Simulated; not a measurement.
All numbers below come from DFT PBE, scalar-relativistic, plane waves, PAW. The screen uses 420 eV, coarse Γ-centred meshes (up to 0.6 Å⁻¹ on the start cell), Gaussian smearing of 0.15 eV, tolerances of 0.08 eV/Å and 0.8 GPa and 16 steps at most, with the symmetry of each start kept. Magnetic atoms start with parallel moments. Energies are free energies per atom, good to about 0.1 eV/atom between metallic cells, end volumes are rough, and groups of ends are read at 0.1 Å.

Two unrelaxed guesses for OsBr₄:

A.

```
Os Br
1.0
     3.78733    2.18662    3.39409
    -3.78733    2.18662    3.39409
     0.00000   -4.37323    3.39409
Os Br
1 4
Direct
  0.35421 0.35421 0.35421
  0.48755 0.08429 0.48755
  0.48755 0.48755 0.08429
  0.08429 0.48755 0.48755
  0.03240 0.03240 0.03240
```

B.

```
Os Br
1.0
     3.66254    2.11457    3.89680
    -3.66254    2.11457    3.89680
     0.00000   -4.22913    3.89680
Os Br
1 4
Direct
  0.50000 0.50000 0.50000
  0.00000 0.00000 0.00000
  0.50000 0.50000 0.00000
  0.00000 0.50000 0.50000
  0.50000 0.00000 0.50000
```

Task: Compare their energies before and after the relaxation.

Result: As given, B is lower by 3.69 eV/atom. Relaxed, A is lower by 0.36 eV/atom, so the order turns round. A goes from R3m at 33.7 Å³/atom to R3m at 45.0 Å³/atom and gains 4.40 eV/atom. B goes from R-3m at 36.2 Å³/atom to R-3m at 27.2 Å³/atom and gains 0.35 eV/atom. The closest pair in A goes from Os–Br at 1.76 Å to Os–Br at 2.34 Å. The closest pair in B goes from Os–Br at 2.88 Å to Os–Br at 2.57 Å. At the end: counting Br atoms around Os (those within 1.25 times the shortest such distance or 1.15 times the sum of covalent radii), A has Os 4 and B has Os 6. The lowest end among all the guesses of this search lies 0.21 eV/atom under the better of the two.

Weakly bound directions are ill-defined at this level, which has no dispersion term (R3m), and this can change margins and order among such cells. These runs have no spin–orbit coupling, which can matter for Os. Other magnetic orders may lie lower.

Run times: of two of the runs behind this (PBE cell relaxation; inputs of 5 atoms), the shorter needed 20 s of wall time and the longer 40 s, on one thread of Arm Neoverse V2. Launch command: `dft run input.yaml --threads 1 --pin off --max-ram 2560MiB --backend cpu --events-out ev --progress --plain --runs-dir out`. The hosts were shared with other jobs. The program was a development build.
